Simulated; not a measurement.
Two states of MoS$_{2}$

```xyz
6
Lattice="3.7610 0.0000 0.0000 0.0000 3.7610 0.0000 0.0000 0.0000 7.5945" Properties=species:S:1:pos:R:3 pbc="T T T"
Mo    0.0000    0.0000    0.1367
Mo    1.8805    1.8805    3.6606
S     0.0000    0.0000    2.9239
S     1.8805    1.8805    0.8734
S     1.8805    0.0000    5.6959
S     0.0000    1.8805    5.6959
```

The numbers come from plane-wave PAW DFT: HSE06, 420 eV, 5×5×3 Γ-centred k points, cold occupations (width 0.0411 eV). Nothing was relaxed.

State A: Mo1 down, Mo2 down (collinear spin). State B: Mo1 up, Mo2 down (collinear spin).

Problem. Compare the two self-consistent states.

Solution. State A is lower by 55.3 meV an atom at zero smearing.

| state | free energy (meV/atom) | largest moment in a small sphere (μB) | net moment (μB/cell) | gap on mesh (eV) | pressure (GPa) | largest force (eV/Å) |
| --- | --- | --- | --- | --- | --- | --- |
| A | 0.0 | 2.55 | 5.73 | metal | -9.5 | 0.68 |
| B | 55.3 | 2.31 | 0.00 | metal | -11.4 | 0.64 |

Origin: a known structure type with other elements, at an estimated volume, so it need not be a known compound. Caveats: the k mesh is coarse if the cell is a metal; the exchange threshold is loose for a stress; the SCF threshold is loose for a stress; atoms or cell far from equilibrium.

Of two timed runs behind this (inputs of 6 atoms), the shorter took 1.9 min of wall time and the longer 2.5 min, on 2 threads (processor not recorded). The program was a development build.
